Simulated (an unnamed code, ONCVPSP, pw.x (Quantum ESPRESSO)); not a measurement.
## carbon: does the ONCV potential hold in the solid?

- Element: C (Z = 6)
- Generator: ONCVPSP 4.0.1.1 (patched build)
- Type: optimised norm-conserving Vanderbilt (ONCV)
- Functional: PBE
- Relativity: scalar-relativistic
- Frozen core: [He]
- Valence charge: 4
- Reference configuration: 2s1 2p3
- Partial waves: 2s: rc 0.90 bohr, ncon 4, nbas 8, qcut 7.7 1/bohr, 2 projectors, debl 2.7 Ha; 2p: rc 3.25 bohr, ncon 4, nbas 7, qcut 4.7 1/bohr, 3 projectors, debl 1.7 Ha; d scattering state at 0.21 Ha: rc 2.50 bohr, ncon 4, nbas 7, qcut 4 1/bohr, 1 projector
- Local potential: polynomial inside 0.70 bohr (lpopt 5, dvloc0 0 Ha)
- Core correction: Teter function fitted to the true core (icmod 2), fcfact 0.7

Crystal test: bcc C in pw.x 7.5, no spin, 18³ k-points, Fermi–Dirac smearing 0.01 Ry, cutoffs 150/600 Ry. The reference is all-electron LAPW (unnamed code) with the same functional, mesh and smearing; V0 and B0 come from Birch–Murnaghan fits to the pressures at five volumes. Errors are pseudo minus all-electron; Δ is the rms difference of the E(V) curves that follow from these fits, minima aligned, over ±6 % about the mean V0. Mesh and smearing are coarse, so the numbers serve the comparison and aren't converged zero-temperature values; the lattice is a test structure that the element need not adopt.

```json
{"V (Å³/atom)": "6.226", "P all-electron (GPa)": "15.56", "P pseudo (GPa)": "-19.53"}
{"V (Å³/atom)": "6.390", "P all-electron (GPa)": "9.46", "P pseudo (GPa)": "-19.92"}
{"V (Å³/atom)": "6.554", "P all-electron (GPa)": "4.10", "P pseudo (GPa)": "-20.36"}
{"V (Å³/atom)": "6.718", "P all-electron (GPa)": "-0.60", "P pseudo (GPa)": "-20.82"}
{"V (Å³/atom)": "6.882", "P all-electron (GPa)": "-4.71", "P pseudo (GPa)": "-21.27"}
```

All-electron: a0 = 2.375 Å (V0 = 6.70 Å³/atom), B0 = 182.8 GPa.

Pseudopotential: mean pressure error (GPa): -25.14. The pressure does not cross zero within the volumes sampled, so no fit is given. The largest radius (3.25 bohr) exceeds half the bond length (1.93 bohr), so the spheres overlap, which is one possible source of error among others. This is a poor potential for the solid. The generator flags a localised state at positive energy (d at 21 eV).

Problem. At the middle volume, how do free energy and pressure move when the wave cutoff is lowered (ecutrho kept at four times it)?

Solution.

| cutoff (Ry) | shift of F (meV/atom) | shift of P (GPa) |
| --- | --- | --- |
| 68 | +3.2 | -0.01 |
| 90 | +1.8 | -0.00 |
| 120 | +1.0 | +0.02 |

Input at the middle volume:

```
&control
  calculation='scf', prefix='x', pseudo_dir='./', outdir='./tmp', tstress=.true., disk_io='none'
/
&system
  ibrav=0, nat=1, ntyp=1, ecutwfc=150, ecutrho=600, nbnd=9,
  occupations='smearing', smearing='fd', degauss=0.01
/
&electrons
  conv_thr=1e-09, mixing_beta=0.4, electron_maxstep=70
/
ATOMIC_SPECIES
C 1.0 C.UPF
CELL_PARAMETERS angstrom
  -1.17891406 1.17891406 1.17891406
  1.17891406 -1.17891406 1.17891406
  1.17891406 1.17891406 -1.17891406
ATOMIC_POSITIONS crystal
C 0.0000 0.0000 0.0000
K_POINTS automatic
18 18 18 0 0 0
```

```bash
pw.x < C.scf.in > C.scf.out
```

Lines of the output:

```
Message from routine setup:
     using ibrav=0 with symmetry is DISCOURAGED, use correct ibrav instead
     lattice parameter (alat)  =       3.8587  a.u.
     unit-cell volume          =      44.2286 (a.u.)^3
     number of electrons       =         4.00
     number of Kohn-Sham states=            9
     kinetic-energy cutoff     =     150.0000  Ry
     charge density cutoff     =     600.0000  Ry
     scf convergence threshold =      1.0E-09
     Exchange-correlation= PBE
     number of k points=   195  Fermi-Dirac smearing, width (Ry)=  0.0100
     iteration #  1     ecut=   150.00 Ry     beta= 0.40
     c_bands:  5 eigenvalues not converged
     c_bands:  5 eigenvalues not converged
     c_bands:  2 eigenvalues not converged
     c_bands:  2 eigenvalues not converged
     c_bands:  1 eigenvalues not converged
     c_bands:  1 eigenvalues not converged
     c_bands:  1 eigenvalues not converged
     c_bands:  5 eigenvalues not converged
     [... 133 repeated lines left out ...]
     total energy              =     -11.49212368 Ry
     estimated scf accuracy    <       0.00101097 Ry
     iteration #  2     ecut=   150.00 Ry     beta= 0.40
     [... 17 repeated lines left out ...]
     total energy              =     -11.49227055 Ry
     estimated scf accuracy    <       0.00034012 Ry
     iteration #  3     ecut=   150.00 Ry     beta= 0.40
     [... 21 repeated lines left out ...]
     total energy              =     -11.49229074 Ry
     estimated scf accuracy    <       0.00000413 Ry
     iteration #  4     ecut=   150.00 Ry     beta= 0.40
     [... 47 repeated lines left out ...]
     total energy              =     -11.49229119 Ry
     estimated scf accuracy    <       0.00000002 Ry
     iteration #  5     ecut=   150.00 Ry     beta= 0.40
     [... 17 repeated lines left out ...]
     the Fermi energy is    12.8318 ev
!    total energy              =     -11.49229119 Ry
     estimated scf accuracy    <          1.4E-10 Ry
     smearing contrib. (-TS)   =      -0.00155723 Ry
     The total energy is F=E-TS. E is the sum of the following terms:
     one-electron contribution =       5.48362538 Ry
     hartree contribution      =       0.15788040 Ry
     xc contribution           =      -4.06394598 Ry
     ewald contribution        =     -13.06829376 Ry
     convergence has been achieved in   5 iterations
          total   stress  (Ry/bohr**3)                   (kbar)     P=     -203.56
     Message from routine punch:
     Nothing written, as per user request (disk_io='none')
```

The run at the middle volume (195 k-points, 5 iterations) took about 53 s on one core of a shared host (Neoverse-N1, 64 threads, 124 GiB, load 61).
